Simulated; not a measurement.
The cell is KYO2, ordered on the rocksalt lattice (R-3m) with 4 atoms a cell; cell and atoms were relaxed with r2SCAN. K is surrounded by 6 O at 2.79 Å; Y is surrounded by 6 O at 2.30 Å; O is surrounded by 3 Y at 2.30 Å and 3 K at 2.79 Å.

Space group R-3m:H (No. 166). a = 3.456 Å, b = 3.456 Å, c = 18.582 Å, α = 90.00°, β = 90.00°, γ = 120.00°

| atom | site | symmetry | x | y | z |
| --- | --- | --- | --- | --- | --- |
| K | 3a | -3m | 0.0000 | 0.0000 | 0.0000 |
| Y | 3b | -3m | 0.6667 | 0.3333 | 0.8333 |
| O | 6c | 3m | 0.3333 | 0.6667 | 0.8954 |

5 runs of a plane-wave code on this cell differ in the functional (and in the settings that go with it). Levels are in eV from each run's valence top; v1 is the last filled band, c1 the first empty one.

Run A, mean stress -0.4 GPa (compression positive):
```
point     v4     v3     v2     v1    c1    c2
    Γ  -1.91  -0.22   0.00   0.00  6.54  8.67
    T  -1.85  -0.92  -0.09  -0.09  7.67  8.33
   H₂  -1.51  -0.93  -0.93  -0.46  7.79  8.84
    L  -1.27  -0.99  -0.63  -0.44  7.34  8.31
```

Run B, mean stress -0.3 GPa (compression positive):
```
point     v4     v3     v2     v1    c1    c2
    Γ  -1.88  -0.21   0.00   0.00  5.81  7.91
    T  -1.83  -0.90  -0.09  -0.09  6.91  7.59
   H₂  -1.48  -0.92  -0.91  -0.45  7.03  8.07
    L  -1.25  -0.97  -0.62  -0.43  6.59  7.55
```

Run C, mean stress 0.0 GPa (compression positive):
```
point     v4     v3     v2     v1    c1    c2
    Γ  -1.77  -0.21   0.00   0.00  4.91  6.74
    T  -1.72  -0.87  -0.09  -0.09  5.89  6.56
   H₂  -1.38  -0.87  -0.86  -0.41  5.90  6.94
    L  -1.15  -0.93  -0.59  -0.39  5.50  6.40
```

Run D, mean stress +2.0 GPa (compression positive):
```
point     v4     v3     v2     v1    c1    c2
    Γ  -1.77  -0.22   0.00   0.00  4.30  6.15
    T  -1.72  -0.92  -0.09  -0.09  5.36  5.94
   H₂  -1.39  -0.88  -0.87  -0.41  5.38  6.35
    L  -1.16  -0.94  -0.60  -0.39  4.96  5.91
```

Run E, mean stress -5.4 GPa (compression positive):
```
point     v4     v3     v2     v1    c1    c2
    Γ  -1.79  -0.23   0.00   0.00  4.07  6.06
    T  -1.74  -0.98  -0.09  -0.09  5.12  5.77
   H₂  -1.42  -0.89  -0.89  -0.42  5.23  6.24
    L  -1.19  -0.96  -0.63  -0.40  4.84  5.71
```

Question: Match the runs to LDA, PBE, r2SCAN, HSE06, PBE0.

Answer: A is PBE0, B is HSE06, C is r2SCAN, D is PBE, E is LDA. In order of the gap: LDA 3.89, PBE 4.06, r2SCAN 4.55, HSE06 5.62, PBE0 6.37 eV. The stress vanishes for r2SCAN, which relaxed the cell.

Simulation only: spin-unpolarised, and no claim that this is the phase found in nature.

The program warns that its thresholds are loose for a hybrid's stress.

Wall times with 4 atoms in the input: LDA single point, 2 s; PBE band structure, 2.5 s; r2SCAN single point, 4.6 s; PBE relaxation, 14 s; r2SCAN relaxation, 21 s; HSE06 single point, 2.5 min; PBE0 single point, 2.6 min. They ran on 2 threads of Intel Xeon 6975P-C (Granite Rapids). Launch command: `dft run input.yaml --threads 2 --pin off --max-ram 2211MiB --backend cpu --events-out ev --progress --plain --runs-dir out`. This isn't a like-for-like benchmark. The hosts were shared, and the program was a development build.
